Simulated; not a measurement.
An input for a plane-wave PAW code:

```yaml
crystal:
  lattice:
    - [5.1807561309, 0.0, 0.0]
    - [-2.5903780654, 4.4866664202, 0.0]
    - [0.0, 0.0, 6.0009145416]
  atoms:
    - { symbol: "Y", position: [0.3333333333, 0.6666666667, 0.25] }
    - { symbol: "Y", position: [0.6666666667, 0.3333333333, 0.75] }
    - { symbol: Sb, position: [0.3333333333, 0.6666666667, 0.75] }
    - { symbol: Sb, position: [0.6666666667, 0.3333333333, 0.25] }
basis:
  ecutwfc: 420
  ecutrho_ratio: 4
kpoints:
  mp_grid: { grid: [8, 8, 6] }
hamiltonian:
  xc: pbesol
scf:
  occupations: { method: gaussian, width: 0.05 }
output:
  forces: true
  stress: true
  eigenvalues: true
relax:
  f_tol: 0.01
  max_steps: 40
  cell: { stress_tol: 0.1, fix: [volume] }
```

This is a trial structure; measured cells of the compound in the Crystallography Open Database are in space group Fm-3m (rock salt).

**Question.** Before reading the output: what should come out?

**Answer.** Energy lowered by 0.1 meV/atom, pressure 1.0 GPa, gap on the mesh zero (metallic) (PBEsol, scalar-relativistic).

Output, machine lines left out:

```
Pseudopotentials: kind: paw
Pseudopotential: Y, paw, valence charge 11, recommended cutoff 420 eV (normal), Y.paw
Pseudopotential: Sb, paw, valence charge 15, recommended cutoff 420 eV (normal), Sb.paw
Crystal: 4 atoms, lattice volume = 139.487 Å³
Basis set: ecut = 420 eV, 2691 PW (Γ), exchange–correlation on 72×72×90 points (8 copies of the dense FFT grid, shifted against one another)
Bands: 32, of which v1, the nominal top of the filled ones, is band 26 counted from 1 (25 counted from 0)
Symmetry: 24 space group operations
Space group: P63/mmc (ITA 194), of the structure as read, at distance tolerance 5.2e-5 Å
k-points: 40 of 384
Initial density: superposition of atomic densities (neutral atoms: chi_scale 0, normalization atom), corrected by the library's trained network
Initial wavefunctions: pseudopotential atomic-orbital guess
Functional: x = pbesol(κ = 0.804, μ = 0.12346), c = pbesol(β = 0.046)
```

```
SCF iter   1: F=—  HF=-20409.968259 eV  |F-HF|=—  |Δ(HF+E_count)|=         —  Δρ=2.85e-3  dr2=1.15e-2  ethr=1.77e-3  ⟨swp⟩=6.2  Hψ=5274  notcnv=0
SCF iter   2: F=—  HF=-20409.968132 eV  |F-HF|=—  |Δ(HF+E_count)|=   1.27e-4  Δρ=1.51e-3  dr2=4.15e-3  ethr=2.21e-5  ⟨swp⟩=2.9  Hψ=2698  notcnv=0  defer=2
SCF iter   3: F=—  HF=-20409.968391 eV  |F-HF|=—  |Δ(HF+E_count)|=   2.59e-4  Δρ=2.95e-4  dr2=2.78e-4  ethr=7.98e-6  ⟨swp⟩=2.0  Hψ=1541  notcnv=0  defer=2
SCF iter   4: F=—  HF=-20409.968533 eV  |F-HF|=—  |Δ(HF+E_count)|=   1.42e-4  Δρ=9.67e-5  dr2=3.48e-5  ethr=5.34e-7  ⟨swp⟩=2.0  Hψ=1477  notcnv=0  defer=2
SCF iter   5: F=—  HF=-20409.968555 eV  |F-HF|=—  |Δ(HF+E_count)|=   2.23e-5  Δρ=3.89e-5  dr2=3.89e-6  ethr=6.70e-8  ⟨swp⟩=2.0  Hψ=1542  notcnv=0  defer=2
SCF iter   6: F=—  HF=-20409.968557 eV  |F-HF|=—  |Δ(HF+E_count)|=   1.47e-6  Δρ=9.00e-6  dr2=1.46e-7  ethr=7.48e-9  ⟨swp⟩=2.7  Hψ=2089  notcnv=0  defer=2
SCF iter   7: F=-20409.968557 eV  HF=-20409.968557 eV  |F-HF|=4.94e-9  |Δ(HF+E_count)|=   1.52e-7  Δρ=1.63e-6  dr2=4.08e-9  ethr=1.92e-10  ⟨swp⟩=8.7  Hψ=4916  notcnv=0
SCF 1 converged in 7 iterations: F = -20409.968557 eV  dr2 = 4.08e-9
relax step   1: F+E_penalty+E_count = -20409.96855669 eV  Δ(F+E_penalty+E_count) = +0.000e0 eV  max|allowed force component| = 5.898e-17 eV/Å  Δτ_max = 0.0000 Å  P = +1.038 GPa  Ω = 139.487 Å³  fix = [volume]  reactions: volume +1.038 GPa  (7 SCF iters, dr2 threshold 1.00e-7 eV, accepted)
SCF iter   1: F=—  HF=-20409.968770 eV  |F-HF|=—  |Δ(HF+E_count)|=         —  Δρ=2.88e-4  dr2=1.96e-4  ethr=1.45e-7  ⟨swp⟩=3.0  Hψ=6778  notcnv=0
...
SCF 2 converged in 4 iterations: F = -20409.968686 eV  dr2 = 7.86e-8
SCF 3 converged in 4 iterations: F = -20409.968758 eV  dr2 = 8.92e-9
...
SCF iter   2: F=—  HF=-20409.968761 eV  |F-HF|=—  |Δ(HF+E_count)|=   9.02e-6  Δρ=1.70e-6  dr2=5.25e-9  ethr=2.16e-11  ⟨swp⟩=3.9  Hψ=3271  notcnv=0
SCF iter   3: F=—  HF=-20409.968761 eV  |F-HF|=—  |Δ(HF+E_count)|=  1.31e-10  Δρ=9.61e-7  dr2=2.05e-9  ethr=1.01e-11  ⟨swp⟩=1.0  Hψ=1281  notcnv=0
SCF iter   4: F=-20409.968761 eV  HF=-20409.968761 eV  |F-HF|=3.27e-11  |Δ(HF+E_count)|=  1.67e-10  Δρ=2.37e-7  dr2=1.19e-10  ethr=1.00e-12  ⟨swp⟩=4.9  Hψ=5333  notcnv=0
SCF 4 converged in 4 iterations: F = -20409.968761 eV  dr2 = 1.19e-10
```

```
SCF converged after 4 iterations
Free energy (F): -20409.968761 eV
E sigma→0 (E₀):  -20409.968600 eV
Entropy (-TS):   -0.000322 eV (-0.080 meV/atom)
Fermi energy:    7.886327 eV
--- Per-component energies (eV) ---
  E_band       = -652.614304
  E_kinetic    = 1029.365735
  E_local      = -5263.709597  (includes V_loc(G=0)·N_el)
  E_nonlocal   = 833.480478
  E_hartree    = 2222.099783
  E_xc         = -620.220576
  E_vxc        = -592.145135  (∫ρ·V_xc dr)
  E_paw        = -14549.626067  (= ΣΔE_a)
  E_vpaw       = -1103.805196  (= ΣTr[D̂ρ^β])
  E_aug_tail   = 0.000001  (compensation charges beyond the density's cutoff)
  E_ewald      = -4062.319458
  E_core_change = 0.961260  (= ΣΔE_core)
  E_smearing   = -0.000322  (= −TS)
--- Forces (eV/Å), atoms counted from 1 ---
  atom   1  Y      0.00000000     0.00000000     0.00000000
  atom   2  Y      0.00000000     0.00000000     0.00000000
  atom   3  Sb     0.00000000     0.00000000     0.00000000
  atom   4  Sb     0.00000000     0.00000000     0.00000000
--- Stress (GPa, compression-positive) ---
        1.018933       0.000000       0.000000
        0.000000       1.018933       0.000000
        0.000000       0.000000       1.017633
  P = ⅓ Tr σ = 1.0185 GPa (10.185 kbar)
--- Band table (eV; the first three rows and the last of 40) ---
  k-point 0: bands = ["-34.9470", "-34.9395", "-20.0246", "-20.0210", "-20.0115", "-20.0115", "-20.0109", "-20.0109", "-19.9867", "-19.9867", "-19.9801", "-19.9801", "-15.0149", "-15.0149", "-14.9912", "-14.9779", "-14.9779", "-14.8990", "-1.7362", "-0.6377", "5.4363", "5.8160", "5.8160", "6.2474", "6.2474", "8.6723", "8.7017", "8.7017", "9.3323", "10.5854", "10.5854", "10.7932"]
  k-point 1: bands = ["-34.9464", "-34.9399", "-20.0268", "-20.0238", "-20.0116", "-20.0116", "-20.0111", "-20.0111", "-19.9862", "-19.9862", "-19.9805", "-19.9805", "-15.0122", "-15.0122", "-14.9817", "-14.9802", "-14.9802", "-14.9019", "-1.6286", "-0.6506", "5.2519", "5.7955", "5.7955", "6.1402", "6.1402", "7.5537", "8.9624", "8.9624", "9.5882", "10.6966", "10.6966", "11.1260"]
  k-point 2: bands = ["-34.9449", "-34.9411", "-20.0312", "-20.0295", "-20.0118", "-20.0118", "-20.0115", "-20.0115", "-19.9849", "-19.9849", "-19.9816", "-19.9816", "-15.0049", "-15.0049", "-14.9864", "-14.9864", "-14.9583", "-14.9123", "-1.3438", "-0.7456", "5.0602", "5.7702", "5.7702", "5.9437", "5.9437", "6.2212", "9.5873", "9.5873", "9.9229", "10.7745", "10.7745", "10.9959"]
  k-point 39: bands = ["-34.9426", "-34.9426", "-20.0365", "-20.0365", "-20.0077", "-20.0077", "-20.0030", "-20.0030", "-19.9841", "-19.9841", "-19.9836", "-19.9836", "-15.0496", "-15.0496", "-15.0110", "-15.0110", "-14.9003", "-14.9003", "-0.5836", "-0.5836", "4.3261", "4.3261", "5.8609", "5.8609", "6.5336", "6.5336", "9.0280", "9.0280", "10.4299", "10.4299", "10.7740", "10.7740"]
--- Relaxed structure (3 steps of the walk, 3 accepted, 1 SCFs on fresh bases) ---
  F+E_penalty+E_count = -20409.96876077 eV   max|allowed force component| = 1.145e-16 eV/Å   (the final SCF, on the basis selected at the relaxed cell)
  cell:  # Å, volume = 139.4872 Å³
    - [5.17687, 0.00000, 0.0]
    - [-2.58843, 4.48330, 0.0]
    - [0.0, 0.0, 6.00993]
  atoms:
    - { symbol: Y, position: [0.33333, 0.66667, 0.25000] }
    - { symbol: Y, position: [0.66667, 0.33333, 0.75000] }
    - { symbol: Sb, position: [0.33333, 0.66667, 0.75000] }
    - { symbol: Sb, position: [0.66667, 0.33333, 0.25000] }
```

For elements this heavy, spin–orbit coupling would shift levels and gaps; it isn't included here.

Wall-clock times with 4 atoms in the input: PBEsol fixed-volume relaxation, 17 s; PBEsol single point, 24 s. They ran on 4 threads (processor not recorded). Each time covers all that its run computed. The program was a development build.
